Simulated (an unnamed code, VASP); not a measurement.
**One calculation of GaSb (an interface model), two programs**

File INCAR:

```
ALGO     = Fast           # electronic algorithm
EDIFF    = 1E-6           # SCF threshold, eV
ENCUT    = 520            # plane-wave cutoff, eV
GGA      = PE             # functional
ISIF     = 2              # what is computed and relaxed
ISMEAR   = 0              # smearing method
IVDW     = 12             # dispersion correction
LASPH    = T              # aspherical terms in the spheres
LCHARG   = F              # write CHGCAR
LREAL    = Auto         
LWAVE    = F              # write WAVECAR
NBANDS   = 86             # bands
NELM     = 100            # most SCF steps
PREC     = Accurate       # precision mode
SIGMA    = 0.03           # smearing width, eV
```

Contents of KPOINTS:

```
k-points
0
Gamma
  9 9 1
```

The input POSCAR:

```
GaSb
1.0
    4.3941958007      0.0000000293      0.0000000000
   -2.1970979257      3.8054851779      0.0000000000
    0.0000000000      0.0000000000     28.7353889259
Ga Sb
8 8
Direct
    0.0000000000      0.0000000000     -0.0001873587
    0.3333333333      0.6666666667      0.1253523493
    0.6666666667      0.3333333333      0.2500565931
    0.0000000000      0.0000000000      0.3748937487
    0.3333333333      0.6666666667      0.4998126413
    0.0000000000      0.0000000000      0.6253523493
    0.6666666667      0.3333333333      0.7500565931
    0.3333333333      0.6666666667      0.8748937487
    0.0000000000      0.0000000000      0.0939966133
    0.3333333333      0.6666666667      0.2188222924
    0.6666666667      0.3333333333      0.3436481527
    0.0000000000      0.0000000000      0.4684171008
    0.3333333333      0.6666666667      0.5939966133
    0.0000000000      0.0000000000      0.7188222924
    0.6666666667      0.3333333333      0.8436481527
    0.3333333333      0.6666666667      0.9684171008
```

Input for the unnamed code:

```yaml
crystal:
  lattice:
    - [4.3941958007, 2.93e-08, 0.0]
    - [-2.1970979257, 3.8054851779, 0.0]
    - [0.0, 0.0, 28.7353889259]
  atoms:
    - { symbol: Ga, position: [0.0, 0.0, -0.0001873587] }
    - { symbol: Sb, position: [0.0, 0.0, 0.0939966133] }
    - { symbol: Ga, position: [0.3333333333, 0.6666666667, 0.1253523493] }
    - { symbol: Sb, position: [0.3333333333, 0.6666666667, 0.2188222924] }
    - { symbol: Ga, position: [0.6666666667, 0.3333333333, 0.2500565931] }
    - { symbol: Sb, position: [0.6666666667, 0.3333333333, 0.3436481527] }
    - { symbol: Ga, position: [0.0, 0.0, 0.3748937487] }
    - { symbol: Sb, position: [0.0, 0.0, 0.4684171008] }
    - { symbol: Ga, position: [0.3333333333, 0.6666666667, 0.4998126413] }
    - { symbol: Sb, position: [0.3333333333, 0.6666666667, 0.5939966133] }
    - { symbol: Ga, position: [0.0, 0.0, 0.6253523493] }
    - { symbol: Sb, position: [0.0, 0.0, 0.7188222924] }
    - { symbol: Ga, position: [0.6666666667, 0.3333333333, 0.7500565931] }
    - { symbol: Sb, position: [0.6666666667, 0.3333333333, 0.8436481527] }
    - { symbol: Ga, position: [0.3333333333, 0.6666666667, 0.8748937487] }
    - { symbol: Sb, position: [0.3333333333, 0.6666666667, 0.9684171008] }
basis:
  ecutwfc: 420
kpoints:
  mp_grid: { grid: [9, 9, 1] }
hamiltonian:
  xc: pbe
  dispersion: d3bj
  pseudopotentials: { kind: paw, paw: { folder: soft_1 } }
scf:
  occupations: { method: gaussian, width: 0.03 }
  n_extra_bands: 11
  max_iter: 160
output:
  forces: true
  eigenvalues: true
  write_density: true
  write_potential: true
  elf: true
  volumetric_format: npy
```

Alike in both runs: task single point; functional PBE; dispersion D3(BJ); k mesh 9 × 9 × 1; occupations gaussian, width 0.03 eV; no spin polarisation.

```csv
,VASP,unnamed code
version,VASP 6.6.1,unnamed code
potentials or method,"VASP PAW PBE potentials, release 64 (Ga_d, Sb)","scalar-relativistic, plane waves, PAW"
plane-wave cutoff (eV),520,420
valence electrons in the cell,144,224
```

VASP gave:

```
gap on the k mesh at the Fermi level (eV) : none
rms of the force components (eV/Å)        : 0.003
```

Problem. What did the unnamed code give for the same quantities?

Solution. gap on the k mesh at the Fermi level (eV): none; rms of the force components (eV/Å): 0.001.

A gap of «none» marks a metal or a gap that the smearing closes. The two sets of potentials don't hold the same shells in valence.

Spin-orbit coupling is left out, which matters for the levels of Sb.

Run times:

|  | unnamed code | VASP |
| --- | --- | --- |
| wall time | 28 s | not given |
| run on | 4 threads | 1 core |
| processor | Intel Xeon Platinum 8488C (Sapphire Rapids) | Intel Xeon Platinum 8259CL (Skylake/Cascade Lake) |
| launch command | `dft run input.yaml --threads 4 --pin off --max-ram 10240MiB --backend cpu --events-out ev --progress --plain --runs-dir out` | `mpirun -np 1 vasp_std > vasp.out` |

Each run was timed once on a host shared with other jobs, which can slow it. A run may also have computed things that aren't shown. The unnamed code was a development build.
